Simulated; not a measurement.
Method: DFT PBE, scalar-relativistic, plane waves, PAW, and for the lanthanide a 4f-in-core norm-conserving potential. Cutoff 660 eV, Γ-centred meshes of about 0.25 Å⁻¹ or finer for metals and 0.3 Å⁻¹ for insulators (2π included), Gaussian smearing. No spin polarisation.

All energies are static (0 K, no zero-point motion).

Two forms of Nd₂CdC₂ were relaxed alike.

1.

```
CELL_PARAMETERS angstrom
-1.90506 1.90506 6.80355
1.90506 -1.90506 6.80355
1.90506 1.90506 -6.80355
ATOMIC_POSITIONS crystal
Nd 0.15879 0.15879 0.00000
Nd 0.84121 0.84121 0.00000
Cd 0.50000 0.50000 0.00000
C 0.66011 0.66011 0.00000
C 0.33989 0.33989 0.00000
```

2.

```
CELL_PARAMETERS angstrom
7.23241 0.00000 0.00000
0.00000 7.23241 0.00000
0.00000 0.00000 3.54784
ATOMIC_POSITIONS crystal
Nd 0.80892 0.30892 0.50000
Nd 0.69108 0.80892 0.50000
Nd 0.19108 0.69108 0.50000
Nd 0.30892 0.19108 0.50000
Cd 0.50000 0.50000 0.00000
Cd 0.00000 0.00000 0.00000
C 0.43298 0.93298 0.00000
C 0.93298 0.56702 0.00000
C 0.06702 0.43298 0.00000
C 0.56702 0.06702 0.00000
```

**Question.** Which would you expect to be lower, and how large is the difference?

**Answer.** Cell 2 is lower, by 122 meV/atom. Cell 1 has space group I4/mmm (No. 139), 19.8 Å³/atom and no gap on its mesh; cell 2 has space group P4/mbm (No. 127), 18.6 Å³/atom and no gap. Counting C atoms around Cd and Nd (those within 1.25 times the shortest such distance or 1.15 times the sum of covalent radii, 1.27 where that leaves under three; a plus sign parts nearer from farther groups; the shortest distance is added where it exceeds 1.18 times the sum of covalent radii), cell 1 has Nd 1+4, Cd 2 and cell 2 has Nd 4+2, Cd 4 from 3.2 Å. Cell 2 holds C–C pairs (shortest 1.37 Å); in cell 1 the shortest C–C distance is 3.64 Å. The denser one is the lower, and pressure would at first widen the difference. In cell 1, Nd has 1 C at 2.46 Å, 4 C at 2.69 Å and 4 Cd at 3.45 Å; Cd has 2 C at 2.18 Å and 8 Nd at 3.45 Å; C has 1 Cd at 2.18 Å, 1 Nd at 2.46 Å and 4 Nd at 2.69 Å. In cell 2, around Nd lie 4 C at 2.73 Å, 2 C at 3.04 Å and 4 Cd at 3.17 Å; Cd has 4 C at 3.17 Å, 8 Nd at 3.17 Å and 2 Cd at 3.55 Å; C has 1 C at 1.37 Å, 4 Nd at 2.73 Å, 2 Nd at 3.04 Å and 2 Cd at 3.17 Å. Both come from trial cells of a structure search, whose lowest cell (P2_1, 19.9 Å³/atom) lies 62 meV/atom below the lower of the two.

With atoms moved at random, cell 2 (by 62 meV/atom) fell into a lower structure. Cell 1 had no clear such test and can be a saddle point. Some types were kept out of the candidates beforehand, so the set may lack a known form.

The lanthanide is trivalent by construction, without f bands, f moments or other valences.

Wall-clock times, where recorded: PBE cell relaxation (3 runs, 5 to 10 atoms), 4.5 to 5.4 min each on 1 to 4 threads; PBE phonon run, 13 min on 3 threads. They ran on Arm Neoverse V2. Launch command of the longest: `dft run input.yaml --threads 3 --pin off --max-ram 8448MiB --backend cpu --events-out ev --progress --plain --runs-dir out`. The times give a sense of scale, and aren't a controlled comparison. The hosts were shared, and the program was a development build.
